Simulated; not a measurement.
## Calculated with an electronic-structure code: EuCl$_{2}$, relaxation

input.yaml:

```yaml
crystal:
  lattice:
    - [0.0, 3.38594835, 3.38594835]
    - [3.38594835, 0.0, 3.38594835]
    - [3.38594835, 3.38594835, 0.0]
  atoms:
    - { symbol: Eu, position: [0.0, 0.0, 0.0] }
    - { symbol: Cl, position: [0.25, 0.25, 0.25] }
    - { symbol: Cl, position: [0.75, 0.75, 0.75] }
kpoints:
  mp_grid: { grid: [6, 6, 6], shift: [0, 0, 0] }
magnetization:
  noncollinear: true
  spin_orbit: true
scf:
  occupations: { method: fermi_dirac, width: 0.0623 }
  lower_state_search: "off"
hamiltonian:
  pseudopotentials: { kind: paw_fr }
  xc: lda
  hubbard:
    projectors: all-electron-ortho-atomic
    sites: [{ species: Eu, l: f, u_eff: 6.91 }]
basis:
  ecutwfc: 420
  fft_grid_basis: typed
relax:
  max_steps: 40
  cell: { p_target: 0.0 }
  f_tol: 0.03
output:
  forces: true
  stress: true
  eigenvalues: true
  bader: true
  populations: true
  elf: true
  write_potential: true
  volumetric_format: npy
  dos:
    e_range: [-12, 8]
    de: 0.05
    projected: { site_lists: { Cl: [Cl], Eu: [Eu] } }
    method: { smearing: { sigma: 0.1, scheme: gaussian } }
  write_density: true
checkpoint:
  read: saved_state
```

Run with:

```bash
dft run input.yaml --threads 2 --pin off --max-ram 3584MiB --backend cpu --events-out ev --progress --plain --runs-dir out
```

Origin of the cell: a known structure type with other elements, at an estimated volume, so it need not be a known compound.

The saved state is a converged single point of the same cell.

Excerpt of the output:

```
SCF iter   1: F=—  HF=-10662.214512 eV  Δρ=3.05e-3  dr2=5.72e-3  dr2_m=0.00e0 (ungated)  |M|=0.00e0 ∫|m|=0.00e0 μB  defer=2
SCF iter   2: F=—  HF=-10662.215004 eV  Δρ=3.13e-3  dr2=5.47e-3  dr2_m=0.00e0 (ungated)  |M|=0.00e0 ∫|m|=0.00e0 μB  defer=1
SCF iter   3: F=—  HF=-10662.214587 eV  Δρ=1.00e-3  dr2=2.83e-4  dr2_m=0.00e0 (ungated)  |M|=0.00e0 ∫|m|=0.00e0 μB
SCF iter   4: F=—  HF=-10662.214886 eV  Δρ=3.09e-4  dr2=6.07e-5  dr2_m=0.00e0 (ungated)  |M|=0.00e0 ∫|m|=0.00e0 μB
SCF iter   5: F=—  HF=-10662.214896 eV  Δρ=1.07e-4  dr2=1.05e-5  dr2_m=0.00e0 (ungated)  |M|=0.00e0 ∫|m|=0.00e0 μB
SCF iter   6: F=—  HF=-10662.214903 eV  Δρ=3.42e-4  dr2=7.29e-5  dr2_m=0.00e0 (ungated)  |M|=0.00e0 ∫|m|=0.00e0 μB  recentre
SCF iter   7: F=—  HF=-10662.214901 eV  Δρ=4.80e-5  dr2=2.16e-6  dr2_m=0.00e0 (ungated)  |M|=0.00e0 ∫|m|=0.00e0 μB
SCF iter   8: F=—  HF=-10662.214901 eV  Δρ=2.71e-5  dr2=5.50e-7  dr2_m=0.00e0 (ungated)  |M|=0.00e0 ∫|m|=0.00e0 μB
SCF iter   9: F=-10662.214901 eV  HF=-10662.214901 eV  Δρ=3.68e-6  dr2=9.63e-9  dr2_m=0.00e0 (ungated)  |M|=0.00e0 ∫|m|=0.00e0 μB
SCF iter   1: F=—  HF=-10662.214834 eV  Δρ=5.44e-6  dr2=3.71e-8  dr2_m=0.00e0 (ungated)  |M|=0.00e0 ∫|m|=0.00e0 μB  defer=2
SCF iter   2: F=—  HF=-10662.214901 eV  Δρ=9.94e-6  dr2=6.72e-8  dr2_m=0.00e0 (ungated)  |M|=0.00e0 ∫|m|=0.00e0 μB
SCF iter   3: F=-10662.214901 eV  HF=-10662.214901 eV  Δρ=1.55e-6  dr2=9.62e-10  dr2_m=0.00e0 (ungated)  |M|=0.00e0 ∫|m|=0.00e0 μB
relax step   1: F+E_penalty+E_count = -10662.214901 eV  Δ(F+E_penalty+E_count) = +0.000e0 eV  max|allowed force component| = 2.024e-18 eV/Å  Δτ_max = 0.0000 Å  P = -3.022 GPa  Ω = 77.637 Å³ […]
relax step   2: F+E_penalty+E_count = -10662.269854 eV  Δ(F+E_penalty+E_count) = -5.495e-2 eV  max|allowed force component| = 1.089e-17 eV/Å  Δτ_max = 0.0000 Å  P = +0.377 GPa  Ω = 71.751 Å³ […]
relax step   3: F+E_penalty+E_count = -10662.270345 eV  Δ(F+E_penalty+E_count) = -4.909e-4 eV  max|allowed force component| = 1.590e-17 eV/Å  Δτ_max = 0.0000 Å  P = -0.061 GPa  Ω = 72.360 Å³ […]
relax step   4: F+E_penalty+E_count = -10662.270377 eV  Δ(F+E_penalty+E_count) = -3.135e-5 eV  max|allowed force component| = 1.185e-17 eV/Å  Δτ_max = 0.0000 Å  P = -0.000 GPa  Ω = 72.274 Å³ […]
relax step   5: F+E_penalty+E_count = -10662.269653 eV  Δ(F+E_penalty+E_count) = +7.238e-4 eV  max|allowed force component| = 1.060e-17 eV/Å  Δτ_max = 0.0000 Å  P = -0.007 GPa  Ω = 72.274 Å³  stress off target by 6.87e-3 GPa […]
SCF 6 converged in 11 iterations: F = -10662.269653 eV  dr2 = 1.00e-11
basis re-selected at this cell: Δ(F+E_penalty+E_count) = +7.238e-4 eV, ΔP = -0.007 GPa vs the last step (what re-selecting the basis moved, of the pressure what is left beyond the Pulay corre […]
SCF converged after 11 iterations
Magnetization: |M| = 0.0000 μB,  M = (+0.0000, +0.0000, +0.0000) μB
Absolute magnetization: 0.0000 μB (∫|m|)
  site 0: m = (+0.0000, +0.0000, +0.0000) μB, |m| = 0.0000 μB  (R = 1.18 Å)
  site 1: m = (+0.0000, +0.0000, +0.0000) μB, |m| = 0.0000 μB  (R = 1.18 Å)
  site 2: m = (+0.0000, +0.0000, +0.0000) μB, |m| = 0.0000 μB  (R = 1.18 Å)
Free energy (F): -10662.269653 eV
Harris-Foulkes:  -10662.269653 eV  (|F-HF|=5.46e-12)
Internal energy: -10662.190488 eV  (E = F + TS)
E sigma→0 (E₀):  -10662.230070 eV
Entropy (-TS):   -0.079165 eV (-26.388 meV/atom)
Fermi energy:    10.844241 eV
--- Per-component energies (eV) ---
  E_band       = -67.510404
  E_kinetic    = 685.645038
  E_local      = -2564.544137  (includes V_loc(G=0)·N_el)
  E_nonlocal   = 521.635536
  E_hartree    = 981.924552
  E_xc         = -392.845330
  E_vxc        = -452.223440  (∫ρ·V_xc dr)
  E_hubbard    = 1.548726  (on-site DFT+U / exact-exchange correction)
  E_vhub       = -19.729042  (the Hubbard potential's part of the band-sum identity)
  E_paw        = -7433.121187  (= ΣΔE_a)
  E_vpaw       = -202.143682  (= ΣTr[D̂ρ^β])
  E_aug_tail   = 0.000195  (compensation charges beyond the density's cutoff)
  E_ewald      = -2463.951008
  E_core_change = 1.517128  (= ΣΔE_core)
  E_smearing   = -0.079165  (= −TS)
  Σ components = -10662.269653   (vs F -10662.269653, Δ=0.00e0)
--- Hubbard shell moments (per corrected site; Tr N, ν in electrons; μ in μ_B) ---
  shell 0: Tr N=6.6068  μ_S=(-0.0000, +0.0000, +0.0000)  μ_L=(+0.0000, +0.0000, +0.0000)  μ=(+0.0000, +0.0000, +0.0000)  ν=1.4214 (axis n/a)
--- Forces (eV/Å), atoms counted from 1 ---
  atom   1  Eu     0.000000     0.000000    -0.000000
  atom   2  Cl    -0.000000    -0.000000    -0.000000
  atom   3  Cl     0.000000     0.000000     0.000000
  max |Σ_I F_I| component: 3.47e-18 eV/Å
--- Stress (GPa, compression-positive) ---
       -0.006871      -0.000000       0.000000
        0.000000      -0.006871      -0.000000
        0.000000      -0.000000      -0.006871
  P = ⅓ Tr σ = -0.0069 GPa (-0.069 kbar)
Occupation matrices written to <dir>
--- Relaxed structure (4 steps of the walk, 4 accepted, 1 SCFs on fresh bases) ---
  F+E_penalty+E_count = -10662.269653 eV   max|allowed force component| = 1.060e-17 eV/Å   (the final SCF, on the basis selected at the relaxed cell)
  cell:  # Å, volume = 72.2737 Å³
    - [0.0, 3.306107, 3.306107]
    - [3.306107, 0.0, 3.306107]
    - [3.306107, 3.306107, 0.0]
  atoms:
    - { symbol: Eu, position: [0.0, 0.0, 0.0] }
    - { symbol: Cl, position: [0.25, 0.25, 0.25] }
    - { symbol: Cl, position: [0.750000, 0.750000, 0.750000] }
--- Löwdin populations: 3 sites ---
  site symbol       q [e]
     0     Eu     16.7206
     1     Cl      7.0999
     2     Cl      7.0999
  spilling = 0.002570 (of n_electrons = 31.000000)
--- Bader charges: 3 sites ---
  site symbol  charge [e]  shift [e]  m_x [muB]  m_y [muB]  m_z [muB]
     0     Eu      1.6065     0.0000     0.0000     0.0000     0.0000
     1     Cl     -0.8033     0.0000     0.0000     0.0000     0.0000
     2     Cl     -0.8033     0.0000     0.0000     0.0000     0.0000
  estimated error of the sums over rays = 8.0e-4 e
```

Before:

Space group Fm-3m (No. 225); the run's cell has a = 4.788 Å, b = 4.788 Å, c = 4.788 Å, α = 60.00°, β = 60.00°, γ = 60.00°. Shortest distances: Cl–Eu 2.93 Å, Cl–Cl 3.39 Å.

The relaxed structure.

Space group Fm-3m (No. 225); the run's cell has a = 4.676 Å, b = 4.676 Å, c = 4.676 Å, α = 60.00°, β = 60.00°, γ = 60.00°. Shortest distances: Cl–Eu 2.86 Å, Cl–Cl 3.31 Å.

```
Free energy lowered by  : 18.3 meV/atom
Volume change           : -6.91 %
Final pressure          : -0.01 GPa
Relaxation steps listed : 5
```

Caveats: the relaxation held the start's symmetry, so the end may be a saddle point; the run holds no moments, so a magnetic state may lie lower.

Time: 91 s on 2 threads of Intel(R) Xeon(R) Platinum 8488C (Sapphire Rapids), on a shared host, peak memory 0.74 GiB, from a saved density.
